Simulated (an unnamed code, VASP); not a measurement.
# InSe in two plane-wave programs, part 2 of 2

Aim: how closely do two programs agree when they are given the same cell, functional and k mesh? The cell is taken from a series of runs on this material, whose earlier steps may have relaxed, scaled, displaced or heated it; both programs get it as it stands.

VASP 6.6.1 and the unnamed code.

So far: Starting point; VASP: single point, PBEsol, spin-orbit coupling.

### 3. The unnamed code: single point, PBEsol, spin-orbit coupling

Level of this step: the unnamed code beside VASP: Kohn-Sham DFT, plane waves, PBEsol, spin-orbit coupling (unnamed code).

The unnamed code runs on its PAW fully relativistic soft_1 files.

The same cell, functional and mesh now go to the unnamed code, which takes its cutoff from its data sets.

input.yaml

```yaml
crystal:
  lattice:
    - [3.9470669109, 0.0, 0.0]
    - [-1.9735334554, 3.4182602153, 0.0]
    - [0.0, 0.0, 51.7]
  atoms:
    - { symbol: In, position: [0.3333333333, 0.6666666667, 0.4407504161] }
    - { symbol: In, position: [0.3333333333, 0.6666666667, 0.3875115262] }
    - { symbol: Se, position: [0.6666666667, 0.3333333333, 0.4659187991] }
    - { symbol: Se, position: [0.6666666667, 0.3333333333, 0.3623337815] }
    - { symbol: In, position: [0.3333333333, 0.6666666667, 0.6124884738] }
    - { symbol: In, position: [0.3333333333, 0.6666666667, 0.5592495839] }
    - { symbol: Se, position: [0.6666666667, 0.3333333333, 0.6376662185] }
    - { symbol: Se, position: [0.6666666667, 0.3333333333, 0.5340812009] }
  periodic: [true, true, false]
kpoints:
  mp_grid: { grid: [6, 6, 1] }
  band_path:
    path:
      - [0.0, 0.0, 0.0]
      - [0.5, 0.0, 0.0]
      - [0.3333333333, 0.3333333333, 0.0]
      - [0.15, 0.0, 0.0]
    npoints: 1
hamiltonian:
  xc: pbesol
  pseudopotentials: { kind: paw_fr, paw: { folder: soft_1 }, xc_functional: pbe }
scf:
  occupations: { method: fixed }
  n_extra_bands: 12
magnetization:
  noncollinear: true
  spin_orbit: true
output:
  eigenvalues: true
  forces: true
  stress: true
```

The run is started by

```console
$ dft run input.yaml --threads 2 --pin off --max-ram 92160MiB --backend cuda --events-out ev --progress --plain --runs-dir out --devices 1 --max-vram 13GiB
```

Numbers of over 12 decimals in the logs are rounded to 6 here.

Output:

```text
scf.n_extra_bands = 12 over 116 filled bands (N_el = 116.0): the run solves 128 bands
GPUs: using 1 of 1 available (devices: 1).
Engine: dft, x86_64-unknown-linux-gnu
Pseudopotentials: kind: paw_fr
Pseudopotential: In, paw, valence charge 13, recommended cutoff 420 eV (normal), soft_1/In.paw
Pseudopotential: Se, paw, valence charge 16, recommended cutoff 420 eV (normal), soft_1/Se.paw
Functional definition: PBEsol
  exchange = pbesol_x
  correlation = pbesol_c
non-collinear run that drives no moment, with spin-orbit: no starting moment large enough to seed its density (crystal.atoms[].spin), no starting occupations that ask for one, no magnetisation constraint and no magnetic field, so the semilocal B_xc is pinned to zero
device memory: the entry about to start is reckoned to put 7.1 GiB on a device that reports 49.8 GiB free (of which the cap on the GPU budget leaves the run 13.0 GiB)
GPU FFT provider: cuFFT
GPU libraries: cuBLAS 13.8.2, cuFFT 12.4.0, cuSOLVER 12.3.4
Crystal: 8 atoms, lattice volume = 697.542 Å³
Basis set: ecut = 420 eV, 13793 PW (Γ), exchange–correlation on 54×54×720 points (8 copies of the dense FFT grid, shifted against one another)
Bands: 128, of which v1, the nominal top of the filled ones, is band 116 counted from 1 (115 counted from 0)
Symmetry: 12 space group operations + 12 with time reversal
Magnetic group: BNS 187.210 (UNI 1440), of the structure as read, at distance tolerance 8.9e-5 Å
k-points: 7 of 36 (time reversal used)
Projection manifold: j_resolved (fully-relativistic pseudo-atomic orbitals)
Non-local potential: In, projectors of the file, resolved by j, l = 0: 2, l = 1: 4, l = 2: 4, l = 3: 2
Non-local potential: Se, projectors of the file, resolved by j, l = 0: 2, l = 1: 4, l = 2: 6, l = 3: 2
PAW form: soft (Blöchl's): semilocal exchange-correlation on the pseudo side does not see the compensation charge
PAW frozen core: In, regenerated for the run's functional, and the local potential with it (the file was generated under x = pbe(κ = 0.804, μ = 0.219515), c = pbe(β = 0.066725))
PAW frozen core: Se, regenerated for the run's functional, and the local potential with it (the file was generated under x = pbe(κ = 0.804, μ = 0.219515), c = pbe(β = 0.066725))
PAW one-centre angular grid: In, 590 points (default); XC on 64 Gauss nodes
PAW one-centre angular grid: Se, 590 points (default); XC on 64 Gauss nodes
Initial density: superposition of atomic densities (neutral atoms: chi_scale 0, normalization atom)
Initial wavefunctions: pseudopotential atomic-orbital guess
GPU buffer pool allocated for 262440 grid points (all kernels)
GPU transforms: local potential and band sums: pruned to the plane-wave sphere, on 25×27×360
Functional: x = pbesol(κ = 0.804, μ = 0.123457), c = pbesol(β = 0.046)
iter 1 solved again at ethr=2.91e-3 eV; its pass at ethr=3.10e-3 eV (dr2=3.38e0 eV) is discarded
SCF iter   1: F=—  HF=-43811.494947 eV  |F-HF|=—  |Δ(HF+E_count)|=         —  Δρ=1.66e-2  dr2=3.37e0  dr2_m=0.00e0 (ungated)  ethr=2.91e-3  |M|=0.00e0 ∫|m|=0.00e0 μB  |m|>n=0.0e0 m-floor=0.0e0 τ_xc=0.0e0  β_m=0.30  ⟨swp⟩=1.0  Hψ=5357  notcnv=0  defer=38
preconditioner: auto → Resta (q_TF=auto, 2.023 Å⁻¹)  ε∞=2.0  [insulator: Δε(μ)=1.443 eV  Ē_g=12.493 eV  n_scr=110 (ndim 8)  ℏωp=12.3 eV  f_vac=0.656  ε∞_Penn≈2.0  vacuum switching on, ρ_ref=1.1e-2 e/Å³]
spin=Noncollinear: Resta preconditioning applied to the charge; magnetization (m_x, m_y, m_z) channels mix plain (no charge-response kernel on spin).
SCF iter   2: F=—  HF=-43810.756825 eV  |F-HF|=—  |Δ(HF+E_count)|=   7.38e-1  Δρ=1.04e-2  dr2=8.79e-1  dr2_m=0.00e0 (ungated)  ethr=2.90e-3  |M|=0.00e0 ∫|m|=0.00e0 μB  |m|>n=0.0e0 m-floor=0.0e0 τ_xc=0.0e0  β_m=0.44  ⟨swp⟩=2.4  Hψ=1069  notcnv=0  defer=42
SCF iter   3: F=—  HF=-43810.610081 eV  |F-HF|=—  |Δ(HF+E_count)|=   1.47e-1  Δρ=4.94e-3  dr2=1.28e-1  dr2_m=0.00e0 (ungated)  ethr=7.58e-4  |M|=0.00e0 ∫|m|=0.00e0 μB  |m|>n=0.0e0 m-floor=0.0e0 τ_xc=0.0e0  β_m=0.49  ⟨swp⟩=2.7  Hψ=1676  notcnv=0  defer=56
SCF iter   4: F=—  HF=-43810.594622 eV  |F-HF|=—  |Δ(HF+E_count)|=   1.55e-2  Δρ=1.73e-3  dr2=1.80e-2  dr2_m=0.00e0 (ungated)  ethr=1.10e-4  |M|=0.00e0 ∫|m|=0.00e0 μB  |m|>n=0.0e0 m-floor=0.0e0 τ_xc=0.0e0  β_m=0.57  ⟨swp⟩=3.4  Hψ=1602  notcnv=0  defer=56
SCF iter   5: F=—  HF=-43810.597966 eV  |F-HF|=—  |Δ(HF+E_count)|=   3.34e-3  Δρ=5.10e-4  dr2=2.19e-2  dr2_m=0.00e0 (ungated)  ethr=1.55e-5  |M|=0.00e0 ∫|m|=0.00e0 μB  |m|>n=0.0e0 m-floor=0.0e0 τ_xc=0.0e0  β_m=0.43  ⟨swp⟩=4.9  Hψ=1858  notcnv=0  defer=56
SCF iter   6: F=—  HF=-43810.596126 eV  |F-HF|=—  |Δ(HF+E_count)|=   1.84e-3  Δρ=2.82e-4  dr2=4.16e-4  dr2_m=0.00e0 (ungated)  ethr=1.55e-5  |M|=0.00e0 ∫|m|=0.00e0 μB  |m|>n=0.0e0 m-floor=0.0e0 τ_xc=0.0e0  β_m=0.68  ⟨swp⟩=3.9  Hψ=1088  notcnv=0  defer=56
[...]
SCF iter   9: F=—  HF=-43810.595872 eV  |F-HF|=—  |Δ(HF+E_count)|=   1.16e-4  Δρ=1.41e-5  dr2=2.57e-6  dr2_m=0.00e0 (ungated)  ethr=1.85e-8  |M|=0.00e0 ∫|m|=0.00e0 μB  |m|>n=0.0e0 m-floor=0.0e0 τ_xc=0.0e0  β_m=0.70  ⟨swp⟩=3.0  Hψ=2108  notcnv=0  defer=56
SCF iter  10: F=—  HF=-43810.595871 eV  |F-HF|=—  |Δ(HF+E_count)|=   9.57e-7  Δρ=3.69e-6  dr2=1.59e-7  dr2_m=0.00e0 (ungated)  ethr=2.22e-9  |M|=0.00e0 ∫|m|=0.00e0 μB  |m|>n=0.0e0 m-floor=0.0e0 τ_xc=0.0e0  β_m=0.75  ⟨swp⟩=2.3  Hψ=1732  notcnv=0  defer=54
SCF iter  11: F=-43810.595871 eV  HF=-43810.595871 eV  |F-HF|=8.36e-9  |Δ(HF+E_count)|=   2.20e-9  Δρ=1.52e-6  dr2=1.86e-8  dr2_m=0.00e0 (ungated)  ethr=8.62e-11  |M|=0.00e0 ∫|m|=0.00e0 μB  |m|>n=0.0e0 m-floor=0.0e0 τ_xc=0.0e0  ⟨swp⟩=19.6  Hψ=6047  notcnv=0
SCF 1 converged in 11 iterations: F = -43810.595871 eV  dr2 = 1.86e-8
  greatest PAW one-centre occupation: 0.999 electrons in one spin orbital (limit 2), on the Se atom at site 6 (counted from 0), in its partial waves of l = 2
device memory: the entry about to start is reckoned to put 4.2 GiB on a device that reports 52.2 GiB free (of which the cap on the GPU budget leaves the run 13.0 GiB)
NSCF: frozen V_eff on 4 k-points
SCF converged after 11 iterations
Magnetization: |M| = 0.0000 μB,  M = (+0.0000, +0.0000, +0.0000) μB
Absolute magnetization: 0.0000 μB (∫|m|)
  site 0: m = (+0.0000, +0.0000, +0.0000) μB, |m| = 0.0000 μB  (R = 1.08 Å)
  site 1: m = (+0.0000, +0.0000, +0.0000) μB, |m| = 0.0000 μB  (R = 1.08 Å)
  site 2: m = (+0.0000, +0.0000, +0.0000) μB, |m| = 0.0000 μB  (R = 1.08 Å)
  site 3: m = (+0.0000, +0.0000, +0.0000) μB, |m| = 0.0000 μB  (R = 1.08 Å)
  site 4: m = (+0.0000, +0.0000, +0.0000) μB, |m| = 0.0000 μB  (R = 1.08 Å)
  site 5: m = (+0.0000, +0.0000, +0.0000) μB, |m| = 0.0000 μB  (R = 1.08 Å)
  site 6: m = (+0.0000, +0.0000, +0.0000) μB, |m| = 0.0000 μB  (R = 1.08 Å)
  site 7: m = (+0.0000, +0.0000, +0.0000) μB, |m| = 0.0000 μB  (R = 1.08 Å)
Free energy (F): -43810.595871 eV
Harris-Foulkes:  -43810.595871 eV  (|F-HF|=8.36e-9)
Internal energy: -43810.595871 eV  (E = F + TS)
E sigma→0 (E₀):  -43810.595871 eV
Fermi energy:    -5.708050 eV
--- Per-component energies (eV) ---
  E_band       = -3274.503425
  E_kinetic    = 1320.207978
  E_local      = -665756.370956  (includes V_loc(G=0)·N_el)
  E_nonlocal   = -94.141164
  E_hartree    = 331922.612409
  E_xc         = -904.558536
  E_vxc        = -719.128010  (∫ρ·V_xc dr)
  E_paw        = -24909.033589  (= ΣΔE_a)
  E_vpaw       = -1870.320631  (= ΣTr[D̂ρ^β])
  E_aug_tail   = -0.000901  (compensation charges beyond the density's cutoff)
  E_ewald      = 314605.685453
  E_core_change = 5.003435  (= ΣΔE_core)
  E_smearing   = -0.000000  (= −TS)
  E_closure    = -0.000000  (closes the sum)
  Σ components = -43810.595871   (vs F -43810.595871, Δ=0.00e0)
--- Forces (eV/Å), atoms counted from 1 ---
  atom   1  In     0.00000000     0.00000000    -0.02628356
  atom   2  In     0.00000000     0.00000000    -0.03941382
  atom   3  Se    -0.00000000    -0.00000000    -0.01273517
  atom   4  Se    -0.00000000    -0.00000000    -0.05993974
  atom   5  In     0.00000000     0.00000000     0.03941382
  atom   6  In     0.00000000     0.00000000     0.02628356
  atom   7  Se     0.00000000    -0.00000000     0.05993974
  atom   8  Se    -0.00000000    -0.00000000     0.01273517
  max |Σ_I F_I| component: 2.86e-17 eV/Å
--- 2D stress c σ (N/m, compression-positive) ---
        2.274192      -0.000000       0.000000
       -0.000000       2.274192       0.000000
        0.000000       0.000000       0.000000
  P = ½ c Tr σ = 2.2742 N/m
--- Band table (eV; the first three rows and the last of 7) ---
  k-point 0: bands = [... 112 lower, -6.1198, -6.1198, -5.7347, -5.7347, -4.3883, -4.3883, -3.8866, -3.8866, ... 8 higher]
  k-point 1: bands = [... 112 lower, -6.2866, -6.2866, -5.7080, -5.7080, -3.3938, -3.3938, -3.0462, -3.0462, ... 8 higher]
  k-point 2: bands = [... 112 lower, -6.5449, -6.5449, -6.1614, -6.1614, -3.6759, -3.6759, -3.4054, -3.4054, ... 8 higher]
  k-point 6: bands = [... 112 lower, -7.1589, -7.0622, -7.0141, -6.9563, -3.6837, -3.6506, -3.4893, -3.4730, ... 8 higher]
```

It took 9 s on 1 × NVIDIA H100 80GB HBM3 (shared by up to 6 runs) with 2 threads of AMD EPYC 7R13 (Zen 3), shared host; peak memory 1.4 GiB.

### 4. Side by side

Known differences besides the potentials themselves: spin-orbit coupling enters by fully relativistic files in the unnamed code and inside the spheres in VASP; fixed occupations in the unnamed code, narrow Gaussian smearing in VASP; the unnamed code cuts the interaction across the vacuum, VASP repeats the sheet with a dipole correction (LDIPOL); the data sets hold 116 valence electrons in the unnamed code (on its PAW fully relativistic soft_1 files) and 76 in VASP; the cutoff is 420 eV in the unnamed code and 400 eV in VASP; the unnamed code makes its cores anew for this functional, VASP keeps those of its PBE data sets. Total energies have different zeros and are not compared.

Compared:

| quantity | unnamed code | VASP | difference |
| --- | --- | --- | --- |
| gap on the k mesh (eV) | 1.320 | 1.309 | +0.011 |

Forces (eV/Å; atoms numbered as in POSCAR):

| atom | unnamed code x, y, z | VASP x, y, z |
| --- | --- | --- |
| In1 | 0.000, 0.000, -0.026 | 0.000, 0.000, -0.047 |
| In2 | 0.000, 0.000, -0.039 | 0.000, 0.000, -0.020 |
| In3 | 0.000, 0.000, 0.039 | 0.000, 0.000, 0.020 |
| In4 | 0.000, 0.000, 0.026 | 0.000, 0.000, 0.047 |
| Se5 | 0.000, 0.000, -0.013 | 0.000, 0.000, 0.011 |
| Se6 | 0.000, 0.000, -0.060 | 0.000, 0.000, -0.084 |
| Se7 | 0.000, 0.000, 0.060 | 0.000, 0.000, 0.084 |
| Se8 | 0.000, 0.000, 0.013 | 0.000, 0.000, -0.011 |

The forces differ by 13 meV/Å r.m.s., which is 44.7 % of the r.m.s. force of 0.028 eV/Å (both taken over all components). A gap on the mesh is an upper bound, since the band edges may lie between its points. Where the cell holds vacuum, a pressure given here is an average over it and none of the material.

### 5. Other set-ups

Further runs change the set-up of one program: the unnamed code's method, potentials or start, or VASP's data sets, cutoff or form of LDA. The table gives the unnamed code less VASP for each quantity, since a change that brings one quantity closer may part another.

| run | r.m.s. force difference (meV/Å) | gap on the k mesh (eV) |
| --- | --- | --- |
| as above | 13 | 0.011 |
| VASP with the data sets In_sv_GW and Se and a cutoff of 520 eV | 12 | 0.010 |

### 6. What came out

| Quantity | Value |
| --- | --- |
| r.m.s. force difference (single point, PBEsol, spin-orbit coupling) | 13 meV/Å |

The r.m.s. force difference is 13 meV/Å (single point, PBEsol, spin-orbit coupling), beyond the 12 meV/Å picked in this series as the mark of a large difference. The data sets hold unlike numbers of valence electrons (116 in the unnamed code and 76 in VASP), so part of the differences may come from the potentials. For single point, PBEsol, spin-orbit coupling, no further run moves any of the tabulated differences by more than a quarter of its size. Such differences can come from data sets, numerical settings and the points named under the comparisons, not from the functional's error against experiment.

[Lines on the potential files, build, host, timing and source positions are cut from VASP's logs without a mark.]

[Logs are printed without paths, hosts, clocks, repeated set-up lines and the standing remarks that a program may print on its own settings, such as how far it seeks lower states.]

[Hosts, paths, dates, database ids (printed as entryN), source tags and the programs' standing remarks are cut or masked in the printed files.]

[VASP runs that did not converge can be left out without a line of their own.]
